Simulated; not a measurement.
Method: DFT PBE, scalar-relativistic, plane waves, PAW. Each cell gets a short relaxation within its symmetry: 420 eV, a coarse mesh through Γ, smearing of 0.2 eV, at most 16 steps to 0.08 eV/Å and 0.8 GPa. No spin polarisation. Energies are free energies per atom, good to about 0.1 eV/atom between metallic cells, end volumes are rough, and groups of ends are read at 0.1 Å.

Two trial cells of Sc3PIr4, not yet relaxed:

A.

```
CELL_PARAMETERS angstrom
5.14633 0.00000 0.00000
0.00000 5.14633 0.00000
0.00000 0.00000 5.62026
ATOMIC_POSITIONS crystal
Sc 0.00000 0.50000 0.00000
Sc 0.50000 0.00000 0.00000
Sc 0.50000 0.50000 0.00000
P 0.00000 0.00000 0.50000
Ir 0.00000 0.00000 0.00000
Ir 0.00000 0.50000 0.50000
Ir 0.50000 0.00000 0.50000
Ir 0.50000 0.50000 0.50000
```

B.

```
CELL_PARAMETERS angstrom
-3.09096 3.09096 3.46915
3.09096 -3.09096 3.46915
3.09096 3.09096 -3.46915
ATOMIC_POSITIONS crystal
Sc 0.75000 0.25000 0.50000
Sc 0.25000 0.75000 0.50000
Sc 0.50000 0.50000 0.00000
P 0.00000 0.00000 0.00000
Ir 0.21105 0.21105 0.42210
Ir 0.78895 0.78895 0.57790
Ir 0.21105 0.78895 0.00000
Ir 0.78895 0.21105 0.00000
```

**Question.** Compare their energies before and after the relaxation.

**Answer.** As given, A is lower by 0.31 eV/atom. Relaxed, B is lower by 0.90 eV/atom, so the order turns round. A goes from P4/mmm at 18.6 Å³/atom to P4/mmm at 18.3 Å³/atom and gains 0.14 eV/atom. B goes from I4/mmm at 16.6 Å³/atom to I4/mmm at 17.4 Å³/atom and gains 1.35 eV/atom. The closest pair in A goes from P–Ir, Sc–Ir and Ir–Ir at 2.57 Å to P–Ir and Sc–Ir at 2.47 Å. The closest pair in B goes from P–Ir at 1.85 Å to P–Ir at 2.20 Å. At the end: counting Ir or Sc atoms around P (for each partner element, those within 1.25 times its shortest distance or 1.15 times the sum of covalent radii, where it is the nearest in units of that sum or under 1.3; a plus sign parts groups by distance over the sum of covalent radii), A has P 6 and B has P 4+2. The lowest end among all the guesses of this search lies 0.19 eV/atom under the better of the two.

Spin–orbit coupling, which can matter for Ir, is left out.

Timing: of two of the runs behind this (PBE cell relaxation; inputs of 8 atoms), the shorter needed 87 s of wall time and the longer 3.3 min, on one thread of Intel Xeon at 2.5 GHz (Skylake/Cascade Lake). Launch command: `dft run input.yaml --threads 1 --pin off --max-ram 2560MiB --backend cpu --events-out ev --progress --plain --runs-dir out`. The hosts were shared, and the program was a development build.
